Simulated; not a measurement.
## LaOF in the PbFCl-type structure

Level of theory: DFT, PBE with spin–orbit coupling, two-component spinors; plane waves to 420 eV with PAW datasets, 6×6×4 k-mesh, Gaussian smearing of 0.05 eV; PAW files: the program's generated set soft_2.

```xyz
6
Lattice="4.0403 0.0000 0.0000 0.0000 4.0403 0.0000 0.0000 0.0000 6.0185" Properties=species:S:1:pos:R:3 pbc="T T T"
La    2.0201    0.0000    1.2346
La    0.0000    2.0201    4.7838
O     0.0000    0.0000    0.0000
O     2.0201    2.0201    0.0000
F     2.0201    0.0000    3.6589
F     0.0000    2.0201    2.3595
```

The Crystallography Open Database holds a cell of this formula and space group, from which this one stands far in volume, proportions or bonds. The database's entry of this formula in the relaxed cell's space group, P4/nmm, has axes of 4.085 × 4.085 × 5.830 Å and 16.21 Å³/atom (2015), the relaxed one 4.040 × 4.040 × 6.018 Å and 16.37.

Cell and atoms are those of this level's equilibrium.

The cell has space group P4/nmm (read at 0.01 Å). In it the stress is 0.02, 0.02, 0.05, 0.00, 0.00, 0.00 GPa and the largest force component 0.010 eV/Å. Each change below starts from this cell, without further relaxation. Stress is in GPa, positive in compression, in the order xx, yy, zz, yz, xz, xy; energies are counted from the cell above.

One atom was moved along a Cartesian axis, and these forces appeared. Which atom, and about how far?
```tsv
atom	Fx (eV/Å)	Fy	Fz
La1	0.000	0.000	-0.016
La2	0.000	0.000	0.064
O3	0.000	0.000	0.387
O4	0.000	0.000	0.387
F5	0.000	0.000	-0.806
F6	0.000	0.000	-0.017
```

Atom 5 (F) is moved by 0.20 Å along z; the energy changes by 87.0 meV per cell.

What stress follows from an engineering strain of -1 % in xy, atoms carried along?

0.03, 0.03, 0.06, 0.00, 0.00, 0.42 GPa; the energy changes by 1.3 meV per cell. The gap on the mesh goes from 4.43 eV to 4.41 eV.
The change of the stress over the strain gives a clamped-atom stiffness of about 42 GPa for this component.
In a harmonic crystal the energy would rise by V(½Cε² − σ₀ε), with σ₀ the stress of the unstrained cell, = 1.3 meV, close to the run's value; the rest is anharmonic or numerical.

Kohn–Sham gaps of semilocal functionals lie under measured ones, often by a third or more.

Timing: 3 timed runs behind this (inputs of 6 atoms) needed 29 s to 1.7 min of wall time each, on 4 threads of Arm Neoverse V1. Launch command: `dft run input.yaml --threads 4 --pin off --max-ram 8192MiB --backend cpu --events-out ev --progress --plain --runs-dir out`. The hosts were shared, and the program was a development build.
